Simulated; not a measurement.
Method: DFT PBE, scalar-relativistic, plane waves, PAW. Settings: cutoff 420 eV, Γ-centred meshes spaced at most about 0.3 Å⁻¹, and about 0.25 Å⁻¹ or finer for metals (2π included), Gaussian smearing. No spin polarisation.

These are static total energies at zero pressure.

Two relaxed structures of Li2ScS2:

A.

```xyz
5
Lattice="3.6008 0.0000 0.0000 -1.8004 3.1184 0.0000 0.0000 0.0000 9.2629" Properties=species:S:1:pos:R:3 pbc="T T T"
Li    0.0000    0.0000    2.9248
Li    0.0000    0.0000    6.3381
Sc    0.0000    0.0000    0.0000
S     0.0000    2.0789    1.5726
S     1.8004    1.0395    7.6902
```

B.

```xyz
5
Lattice="-1.8302 2.2647 6.0669 1.8302 -2.2647 6.0669 1.8302 2.2647 -6.0669" Properties=species:S:1:pos:R:3 pbc="T T T"
Li    0.0000    0.0000    9.5260
Li    0.0000    0.0000    2.6077
Sc    0.0000    0.0000    6.0669
S     1.8302    0.0000    4.2986
S     0.0000    2.2647    1.7683
```

Question: Which form is favoured at zero pressure, and by what margin per atom?

Answer: A is lower, by 29 meV/atom. A has space group P-3m1 (No. 164), 20.8 Å³/atom and no gap on its mesh; B has space group Immm (No. 71), 20.1 Å³/atom and no gap. Counting S atoms around Li and Sc (those within 1.25 times the shortest such distance or 1.15 times the sum of covalent radii), A has Li 3, Sc 6 and B has Li 4, Sc 4. In A, Li has 3 S at 2.48 Å and 1 Sc at 2.92 Å; Sc is surrounded by 6 S at 2.61 Å and 2 Li at 2.92 Å; around S lie 3 Li at 2.48 Å and 3 Sc at 2.61 Å. In B, Li is surrounded by 4 S at 2.42–2.49 Å; Sc has 4 S at 2.54 Å; S has 4 Li at 2.42–2.49 Å and 2 Sc at 2.54 Å. Both come from invented guesses. The lowest form computed isn't among them: it has space group P-3m1 (No. 164), 16.2 Å³/atom and lies 101 meV/atom below the best shown.

For metals, differences of a few meV/atom aren't resolved. Weakly bound directions are ill-defined at this level, which has no dispersion term (P-3m1), and this can change margins and order among such cells. In P-3m1, Immm an odd number of electrons in the primitive cell allows no gap without spin; a larger cell or a magnetic state could open one. A magnetic state wasn't ruled out in cells without spin, among them P-3m1, Immm. Cells relaxed within their symmetry can be saddle points. Some types were kept out of the candidates beforehand, so the set may lack a known form.
